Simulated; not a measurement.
**YbN (rocksalt): the equilibrium volume**

Aim: the volume at which the pressure of YbN (rocksalt) vanishes.

Computed with an electronic-structure code (DFT r²SCAN, scalar-relativistic, plane waves, PAW (the target; the first runs use scalar-relativistic PBE), unless a step's input says otherwise).

1 further run of the same task is left out (it didn't finish).

**1. The structure to begin with**

It takes space group Fm-3m (No. 225, cubic). Conventional cell: a = 4.801 Å, b = 4.801 Å, c = 4.801 Å, α = 90.00°, β = 90.00°, γ = 90.00°. Yb (site symmetry m-3m) is surrounded by 6 N at 2.40 Å. N (site symmetry m-3m) has 6 Yb at 2.40 Å as nearest neighbours.

Coordinates:

```cif
data_structure
_symmetry_space_group_name_H-M 'Fm-3m'
_symmetry_Int_Tables_number 225
_cell_length_a 4.8011
_cell_length_b 4.8011
_cell_length_c 4.8011
_cell_angle_alpha 90.000
_cell_angle_beta 90.000
_cell_angle_gamma 90.000
_cell_volume 110.67
loop_
_atom_site_label
_atom_site_type_symbol
_atom_site_symmetry_multiplicity
_atom_site_Wyckoff_symbol
_atom_site_fract_x
_atom_site_fract_y
_atom_site_fract_z
_atom_site_occupancy
Yb1 Yb 4 b 0.50000 0.00000 0.00000 1
N1 N 4 a 0.00000 0.00000 0.00000 1
```

The moments start at Yb 1.00 μB.

**2. At the starting volume (PBE, 8×8×8 mesh)**

The input, input.yaml:

```yaml
crystal:
  lattice:
    - [0.0, 2.4005479956, 2.4005479956]
    - [2.4005479956, 0.0, 2.4005479956]
    - [2.4005479956, 2.4005479956, 0.0]
  atoms:
    - { symbol: Yb, position: [0.5, 0.5, 0.5], spin: 1.0 }
    - { symbol: "N", position: [0.0, 0.0, 0.0] }
basis:
  ecutwfc: 420
  ecutrho_ratio: 4
kpoints:
  mp_grid: { grid: [8, 8, 8] }
hamiltonian:
  xc: pbe
scf:
  occupations: { method: gaussian, width: 0.05 }
output:
  forces: true
  stress: true
  eigenvalues: true
  populations: true
magnetization:
  spin_polarized: true
```

Command:

```bash
$ dft run input.yaml --threads 2 --pin off --max-ram 2662MiB --backend cpu --events-out ev --progress --plain --runs-dir out
```

The program printed (excerpt; [...] marks lines left out):

```text
Warning: where an SCF of this run starts from atoms to list the orders of its open shells, Yb (site 0, from 0) starts with 0.44 μB on its 4f shell and 0.44 μB on its 5d shell, in the place of the 1.00 μB that the deck gives it: its open shells can hold no more by Hund's first rule. To [...]
Warning: RAYON_NUM_THREADS=2 ignored (pool sized by the plan → 2); use --threads N
Yb: projections on atomic orbitals take those of the free atom [Kr 4d10] 4f14 5s2 5p6 5d0 6s2, of charge +0.00 (hamiltonian.pseudopotentials.projection_atoms); the dataset's partial waves leave at most 1.5e-4 of an orbital's norm unspanned inside its sphere
[...]
Pseudopotentials: kind: paw
Pseudopotential: Yb, paw, valence charge 24, recommended cutoff 420 eV (normal), Yb.paw
Pseudopotential: N, paw, valence charge 5, recommended cutoff 420 eV (normal), N.paw
Functional definition: PBE
[...]
Crystal: 2 atoms, lattice volume = 27.667 Å³
Basis set: ecut = 420 eV, 537 PW (Γ), exchange–correlation on 48×48×48 points (8 copies of the dense FFT grid, shifted against one another)
Bands: 19, of which v1, the nominal top of the filled ones, is band 15 counted from 1 (14 counted from 0)
Symmetry: 48 space group operations
Space group: Fm-3m (ITA 225), of the structure as read, at distance tolerance 3.0e-5 Å
Magnetic group: BNS 225.116 (UNI 1618), of the structure as read, at distance tolerance 3.0e-5 Å
k-points: 29 of 512
[...]
Starting moments: Σ|m| = 1 μB on 1 of 2 sites
[...]
SCF iter   1: F=—  HF=-14182.646405 eV  |F-HF|=—  |Δ(HF+E_count)|=         —  Δρ=9.00e-2 (↑9.00e-2 ↓7.95e-2)  dr2=1.01e1  dr2_m=2.70e-2  M=0.462 μB ∫|m|=0.462 μB  β_m=0.30  ethr=3.10e-3  ⟨swp⟩=5.7  Hψ=5600  notcnv=0
[...]
spin=Collinear: Kerker preconditioning applied to the charge; magnetization (m = ρ↑ − ρ↓) channel mixes plain (no charge-response kernel on spin).
[...]
SCF iter  13: F=-14181.363651 eV  HF=-14181.363651 eV  |F-HF|=5.29e-10  |Δ(HF+E_count)|=   2.82e-9  Δρ=9.01e-7 (↑9.01e-7 ↓5.98e-7)  dr2=5.32e-10  dr2_m=2.93e-11  M=0.300 μB ∫|m|=0.300 μB  ethr=1.37e-10  ⟨swp⟩=3.0  Hψ=3846  notcnv=0
[...]
SCF converged after 13 iterations
Magnetization: 0.2998 μB (14.6499 up, 14.3501 down)
Absolute magnetization: 0.2998 μB (∫|ρ↑−ρ↓|, with the PAW one-centre terms)
Spin contamination: 0.0012 ħ² per cell (⟨S²⟩ above its minimum at these occupations)
Per-site moments (μB) at R_I (Å): [(0.2566194794256238, 0.990226048185), (0.035537224257612444, 0.990226048185)]
Free energy (F): -14181.363651 eV
[...]
E sigma→0 (E₀):  -14181.361778 eV
Entropy (-TS):   -0.003748 eV (-1.874 meV/atom)
Fermi energy:    15.477884 eV
[...]
--- Forces (eV/Å), atoms counted from 1 ---
  atom   1  Yb     0.00000000     0.00000000    -0.00000000
  atom   2  N     -0.00000000     0.00000000    -0.00000000
[...]
--- Stress (GPa, compression-positive) ---
       -0.266250      -0.000000       0.000000
       -0.000000      -0.266250       0.000000
       -0.000000      -0.000000      -0.266250
  P = ⅓ Tr σ = -0.2663 GPa (-2.663 kbar)
--- Band table (eV; the first three rows and the last of 58) ---
  k-point 0 ↑: bands = ["-35.3296", "-7.1082", "-7.1082", "-7.1082", "1.9929", "14.0113", "14.0113", "14.0113", "14.8450", "15.0096", "15.0096", "15.0096", "16.3564", "16.3564", "16.3564", "19.4509", "19.6700", "19.6700", "19.6700"]
[...]
--- Löwdin populations: 2 sites ---
  site symbol       q [e]    m [muB]
     0     Yb     23.5557     0.2455
     1      N      5.4097     0.0528
  spilling = 0.001193 (of n_electrons = 29.000000)
```

It took 1 s on 2 threads of AMD EPYC 9R45 (Zen 5), shared host; peak memory 0.38 GiB.

In short: volume 13.833 Å³/atom, pressure -0.27 GPa, no gap, moments in the atoms' spheres Yb 0.26 μB.

**3. Volume 13.778 Å³/atom (PBE, 8×8×8 mesh)**

The input, input.yaml:

```yaml
crystal:
  lattice:
    - [0.0, 2.3973429878, 2.3973429878]
    - [2.3973429878, 0.0, 2.3973429878]
    - [2.3973429878, 2.3973429878, 0.0]
  atoms:
    - { symbol: Yb, position: [0.5, 0.5, 0.5], spin: 0.28 }
    - { symbol: "N", position: [0.0, 0.0, 0.0] }
basis:
  ecutwfc: 420
  ecutrho_ratio: 4
kpoints:
  mp_grid: { grid: [8, 8, 8] }
hamiltonian:
  xc: pbe
scf:
  occupations: { method: gaussian, width: 0.05 }
output:
  forces: true
  stress: true
  eigenvalues: true
  populations: true
magnetization:
  spin_polarized: true
```

Command:

```bash
$ dft run input.yaml --threads 2 --pin off --max-ram 2662MiB --backend cpu --events-out ev --progress --plain --runs-dir out
```

The program printed (excerpt; [...] marks lines left out):

```text
Warning: where an SCF of this run starts from atoms to list the orders of its open shells, Yb (site 0, from 0) starts with 0.44 μB on its 4f shell, in the place of the 0.28 μB that the deck gives it: an open f shell starts with all that it can hold by Hund's first rule. To start from [...]
Warning: RAYON_NUM_THREADS=2 ignored (pool sized by the plan → 2); use --threads N
Yb: projections on atomic orbitals take those of the free atom [Kr 4d10] 4f14 5s2 5p6 5d0 6s2, of charge +0.00 (hamiltonian.pseudopotentials.projection_atoms); the dataset's partial waves leave at most 1.5e-4 of an orbital's norm unspanned inside its sphere
[...]
Pseudopotentials: kind: paw
Pseudopotential: Yb, paw, valence charge 24, recommended cutoff 420 eV (normal), Yb.paw
Pseudopotential: N, paw, valence charge 5, recommended cutoff 420 eV (normal), N.paw
Functional definition: PBE
[...]
Crystal: 2 atoms, lattice volume = 27.556 Å³
Basis set: ecut = 420 eV, 537 PW (Γ), exchange–correlation on 48×48×48 points (8 copies of the dense FFT grid, shifted against one another)
[...]
Spin contamination: 0.0012 ħ² per cell (⟨S²⟩ above its minimum at these occupations)
Per-site moments (μB) at R_I (Å): [(0.2564734694938841, 0.9889039824675), (0.03535134717095898, 0.9889039824675)]
Free energy (F): -14181.363643 eV
[...]
E sigma→0 (E₀):  -14181.361794 eV
Entropy (-TS):   -0.003699 eV (-1.849 meV/atom)
Fermi energy:    15.554440 eV
[...]
--- Forces (eV/Å), atoms counted from 1 ---
  atom   1  Yb     0.00000000     0.00000000     0.00000000
  atom   2  N     -0.00000000    -0.00000000    -0.00000000
[...]
--- Stress (GPa, compression-positive) ---
        0.304794       0.000000      -0.000000
        0.000000       0.304794       0.000000
        0.000000       0.000000       0.304794
  P = ⅓ Tr σ = 0.3048 GPa (3.048 kbar)
--- Band table (eV; the first three rows and the last of 58) ---
  k-point 0 ↑: bands = ["-35.2506", "-7.0257", "-7.0257", "-7.0257", "2.0509", "14.0794", "14.0794", "14.0794", "14.9189", "15.0856", "15.0856", "15.0856", "16.4369", "16.4369", "16.4369", "19.5586", "19.7443", "19.7443", "19.7443"]
[...]
--- Löwdin populations: 2 sites ---
  site symbol       q [e]    m [muB]
     0     Yb     23.5581     0.2452
     1      N      5.4075     0.0526
  spilling = 0.001186 (of n_electrons = 29.000000)
```

Run time: 0.96 s. Hardware: 2 threads of AMD EPYC 9R45 (Zen 5), shared host; peak memory 0.39 GiB.

Read off: volume 13.778 Å³/atom, pressure 0.30 GPa, no gap, moments in the atoms' spheres Yb 0.26 μB.

**4. First run at r²SCAN**

Edit input.yaml of step 3 so:

```diff
@@ -6,11 +6,11 @@
   atoms:
-    - { symbol: Yb, position: [0.5, 0.5, 0.5], spin: 0.28 }
+    - { symbol: Yb, position: [0.5, 0.5, 0.5], spin: 1.0 }
     - { symbol: "N", position: [0.0, 0.0, 0.0] }
 basis:
-  ecutwfc: 420
+  ecutwfc: 500
   ecutrho_ratio: 4
 kpoints:
-  mp_grid: { grid: [8, 8, 8] }
+  mp_grid: { grid: [12, 12, 12] }
 hamiltonian:
-  xc: pbe
+  xc: r2scan
 scf:
```

Command:

```bash
$ dft run input.yaml --threads 2 --pin off --max-ram 2662MiB --backend cpu --events-out ev --progress --plain --runs-dir out
```

The program printed (excerpt; [...] marks lines left out):

```text
Warning: where an SCF of this run starts from atoms to list the orders of its open shells, Yb (site 0, from 0) starts with 0.44 μB on its 4f shell and 0.44 μB on its 5d shell, in the place of the 1.00 μB that the deck gives it: its open shells can hold no more by Hund's first rule. To [...]
Warning: RAYON_NUM_THREADS=2 ignored (pool sized by the plan → 2); use --threads N
Yb: projections on atomic orbitals take those of the free atom [Kr 4d10] 4f14 5s2 5p6 5d0 6s2, of charge +0.00 (hamiltonian.pseudopotentials.projection_atoms); the dataset's partial waves leave at most 1.5e-4 of an orbital's norm unspanned inside its sphere
[...]
Pseudopotentials: kind: paw
Pseudopotential: Yb, paw, valence charge 24, recommended cutoff 500 eV (meta_gga), Yb.paw
Pseudopotential: N, paw, valence charge 5, recommended cutoff 500 eV (meta_gga), N.paw
Functional definition: r2SCAN
[...]
Crystal: 2 atoms, lattice volume = 27.556 Å³
[...]
Spin contamination: 0.0025 ħ² per cell (⟨S²⟩ above its minimum at these occupations)
Per-site moments (μB) at R_I (Å): [(0.8495172755343559, 0.9889039824675), (0.08313967101038491, 0.9889039824675)]
Free energy (F): -14193.769555 eV
[...]
E sigma→0 (E₀):  -14193.767414 eV
Entropy (-TS):   -0.004284 eV (-2.142 meV/atom)
Fermi energy:    15.647675 eV
[...]
--- Forces (eV/Å), atoms counted from 1 ---
  atom   1  Yb    -0.00000000     0.00000000     0.00000000
  atom   2  N     -0.00000000     0.00000000     0.00000000
[...]
--- Stress (GPa, compression-positive) ---
       -2.175089       0.970100      -0.970100
        0.970100      -2.175089       0.970100
       -0.970100       0.970100      -2.175089
  P = ⅓ Tr σ = -2.1751 GPa (-21.751 kbar)
--- Band table (eV; the first three rows and the last of 378) ---
  k-point 0 ↑: bands = ["-37.8208", "-8.7886", "-8.7886", "-8.7057", "1.2659", "12.1485", "13.1397", "13.1397", "13.5301", "13.6404", "13.7177", "13.7177", "15.8536", "16.1216", "16.1216", "19.7310", "19.8072", "19.8072", "20.0681"]
[...]
--- Löwdin populations: 2 sites ---
  site symbol       q [e]    m [muB]
     0     Yb     23.3832     0.8207
     1      N      5.5601     0.1182
  spilling = 0.001955 (of n_electrons = 29.000000)
```

Wall time 86 s (2 threads of AMD EPYC 9R45 (Zen 5), shared host); peak memory 1.8 GiB.

This gives: volume 13.778 Å³/atom, pressure -2.18 GPa, no gap, moments in the atoms' spheres Yb 0.85; N 0.08 μB.

**5. Volume 13.578 Å³/atom**

The input, input.yaml:

```yaml
crystal:
  lattice:
    - [0.0, 2.3856988921, 2.3856988921]
    - [2.3856988921, 0.0, 2.3856988921]
    - [2.3856988921, 2.3856988921, 0.0]
  atoms:
    - { symbol: Yb, position: [0.5, 0.5, 0.5], spin: 0.93 }
    - { symbol: "N", position: [0.0, 0.0, 0.0] }
basis:
  ecutwfc: 500
  ecutrho_ratio: 4
kpoints:
  mp_grid: { grid: [12, 12, 12] }
hamiltonian:
  xc: r2scan
scf:
  occupations: { method: gaussian, width: 0.05 }
output:
  forces: true
  stress: true
  eigenvalues: true
  populations: true
magnetization:
  spin_polarized: true
```

Command:

```bash
$ dft run input.yaml --threads 2 --pin off --max-ram 2662MiB --backend cpu --events-out ev --progress --plain --runs-dir out
```

The program printed (excerpt; [...] marks lines left out):

```text
Warning: where an SCF of this run starts from atoms to list the orders of its open shells, Yb (site 0, from 0) starts with 0.44 μB on its 4f shell and 0.44 μB on its 5d shell, in the place of the 0.93 μB that the deck gives it: its open shells can hold no more by Hund's first rule. To [...]
Warning: RAYON_NUM_THREADS=2 ignored (pool sized by the plan → 2); use --threads N
Yb: projections on atomic orbitals take those of the free atom [Kr 4d10] 4f14 5s2 5p6 5d0 6s2, of charge +0.00 (hamiltonian.pseudopotentials.projection_atoms); the dataset's partial waves leave at most 1.5e-4 of an orbital's norm unspanned inside its sphere
[...]
Pseudopotentials: kind: paw
Pseudopotential: Yb, paw, valence charge 24, recommended cutoff 500 eV (meta_gga), Yb.paw
Pseudopotential: N, paw, valence charge 5, recommended cutoff 500 eV (meta_gga), N.paw
Functional definition: r2SCAN
[...]
Crystal: 2 atoms, lattice volume = 27.157 Å³
[...]
Spin contamination: 0.0025 ħ² per cell (⟨S²⟩ above its minimum at these occupations)
Per-site moments (μB) at R_I (Å): [(0.8540044585496708, 0.9841007929912501), (0.08109925706319623, 0.9841007929912501)]
Free energy (F): -14193.772038 eV
[...]
E sigma→0 (E₀):  -14193.769948 eV
Entropy (-TS):   -0.004180 eV (-2.090 meV/atom)
Fermi energy:    15.942442 eV
[...]
--- Forces (eV/Å), atoms counted from 1 ---
  atom   1  Yb     0.00000000    -0.00000000     0.00000000
  atom   2  N     -0.00000000    -0.00000000     0.00000000
[...]
--- Stress (GPa, compression-positive) ---
        0.212073       0.993753      -0.993753
        0.993753       0.212073       0.993753
       -0.993753       0.993753       0.212073
  P = ⅓ Tr σ = 0.2121 GPa (2.121 kbar)
--- Band table (eV; the first three rows and the last of 378) ---
  k-point 0 ↑: bands = ["-37.5237", "-8.4795", "-8.4795", "-8.3959", "1.4805", "12.4140", "13.4035", "13.4035", "13.8106", "13.9276", "14.0052", "14.0052", "16.1409", "16.4148", "16.4148", "20.0059", "20.0825", "20.0825", "20.4722"]
[...]
--- Löwdin populations: 2 sites ---
  site symbol       q [e]    m [muB]
     0     Yb     23.3907     0.8253
     1      N      5.5537     0.1164
  spilling = 0.001919 (of n_electrons = 29.000000)
```

Run time: 81 s. Hardware: 2 threads of AMD EPYC 9R45 (Zen 5), shared host; peak memory 1.8 GiB.

Read off: volume 13.578 Å³/atom, pressure 0.21 GPa, metallic, moments in the atoms' spheres Yb 0.85; N 0.08 μB.

**6. Volume 13.595 Å³/atom**

The input, input.yaml:

```yaml
crystal:
  lattice:
    - [0.0, 2.3867006842, 2.3867006842]
    - [2.3867006842, 0.0, 2.3867006842]
    - [2.3867006842, 2.3867006842, 0.0]
  atoms:
    - { symbol: Yb, position: [0.5, 0.5, 0.5], spin: 0.94 }
    - { symbol: "N", position: [0.0, 0.0, 0.0] }
basis:
  ecutwfc: 500
  ecutrho_ratio: 4
kpoints:
  mp_grid: { grid: [12, 12, 12] }
hamiltonian:
  xc: r2scan
scf:
  occupations: { method: gaussian, width: 0.05 }
output:
  forces: true
  stress: true
  eigenvalues: true
  populations: true
magnetization:
  spin_polarized: true
```

Command:

```bash
$ dft run input.yaml --threads 2 --pin off --max-ram 2662MiB --backend cpu --events-out ev --progress --plain --runs-dir out
```

The program printed (excerpt; [...] marks lines left out):

```text
Warning: where an SCF of this run starts from atoms to list the orders of its open shells, Yb (site 0, from 0) starts with 0.44 μB on its 4f shell and 0.44 μB on its 5d shell, in the place of the 0.94 μB that the deck gives it: its open shells can hold no more by Hund's first rule. To [...]
Warning: RAYON_NUM_THREADS=2 ignored (pool sized by the plan → 2); use --threads N
Yb: projections on atomic orbitals take those of the free atom [Kr 4d10] 4f14 5s2 5p6 5d0 6s2, of charge +0.00 (hamiltonian.pseudopotentials.projection_atoms); the dataset's partial waves leave at most 1.5e-4 of an orbital's norm unspanned inside its sphere
[...]
Pseudopotentials: kind: paw
Pseudopotential: Yb, paw, valence charge 24, recommended cutoff 500 eV (meta_gga), Yb.paw
Pseudopotential: N, paw, valence charge 5, recommended cutoff 500 eV (meta_gga), N.paw
Functional definition: r2SCAN
[...]
Crystal: 2 atoms, lattice volume = 27.191 Å³
[...]
Spin contamination: 0.0025 ħ² per cell (⟨S²⟩ above its minimum at these occupations)
Per-site moments (μB) at R_I (Å): [(0.8536074650622698, 0.9845140322325001), (0.08125568127380287, 0.9845140322325001)]
Free energy (F): -14193.772066 eV
[...]
E sigma→0 (E₀):  -14193.769972 eV
Entropy (-TS):   -0.004189 eV (-2.094 meV/atom)
Fermi energy:    15.916776 eV
[...]
--- Forces (eV/Å), atoms counted from 1 ---
  atom   1  Yb    -0.00000000    -0.00000000    -0.00000000
  atom   2  N     -0.00000000    -0.00000000    -0.00000000
[...]
--- Stress (GPa, compression-positive) ---
        0.000327       0.991711      -0.991711
        0.991711       0.000327       0.991711
       -0.991711       0.991711       0.000327
  P = ⅓ Tr σ = 0.0003 GPa (0.003 kbar)
--- Band table (eV; the first three rows and the last of 378) ---
  k-point 0 ↑: bands = ["-37.5496", "-8.5064", "-8.5064", "-8.4229", "1.4620", "12.3907", "13.3804", "13.3804", "13.7861", "13.9024", "13.9801", "13.9801", "16.1160", "16.3893", "16.3893", "19.9820", "20.0586", "20.0586", "20.4372"]
[...]
--- Löwdin populations: 2 sites ---
  site symbol       q [e]    m [muB]
     0     Yb     23.3901     0.8249
     1      N      5.5542     0.1165
  spilling = 0.001922 (of n_electrons = 29.000000)
```

Wall time 84 s (2 threads of AMD EPYC 9R45 (Zen 5), shared host); peak memory 1.8 GiB.

Result: volume 13.595 Å³/atom, pressure 0.00 GPa, metallic, moments in the atoms' spheres Yb 0.85; N 0.08 μB.

**7. Pressure against volume so far**

| step | level | mesh | relaxed | volume (Å³/atom) | pressure (GPa) |
| --- | --- | --- | --- | --- | --- |
| 2 | PBE | 8×8×8 | nothing | 13.833 | -0.27 |
| 3 | PBE | 8×8×8 | nothing | 13.778 | 0.30 |
| 4 | r²SCAN | 12×12×12 | nothing | 13.778 | -2.18 |
| 5 | r²SCAN | 12×12×12 | nothing | 13.578 | 0.21 |
| 6 | r²SCAN | 12×12×12 | nothing | 13.595 | 0.00 |

The cell before and after:

| cell as typed | before | after | change |
| --- | --- | --- | --- |
| a (Å) | 3.395 | 3.375 | -0.6 % |
| b (Å) | 3.395 | 3.375 | -0.6 % |
| c (Å) | 3.395 | 3.375 | -0.6 % |
| volume (Å³/atom) | 13.833 | 13.595 | -1.7 % |
| shortest distance (Å) | 2.401 | 2.387 | -0.6 % |
| space group | Fm-3m | Fm-3m | same |

**8. What came out**

```
               quantity                                                                      value
                 volume                                                             13.595 Å³/atom
               pressure                                                                   0.00 GPa
      conventional cell  a = 4.773 Å, b = 4.773 Å, c = 4.773 Å, α = 90.00°, β = 90.00°, γ = 90.00°
        gap on the mesh                                                               none (metal)
spin moments in spheres                                                         Yb 0.85; N 0.08 μB
```

What this shows: Over the 5 runs shown the cell moved from 13.83 to 13.60 Å³/atom, a change of -1.7 %, where the pressure is zero within 0.01 GPa. A non-hydrostatic stress of up to 1.0 GPa is left, since the cell's shape wasn't relaxed in this state. No U or exact exchange acts on the open f shell of Yb, so the metal holds for this level alone. Spin–orbit coupling is left out, though the cell holds Yb; it splits the 4f levels.
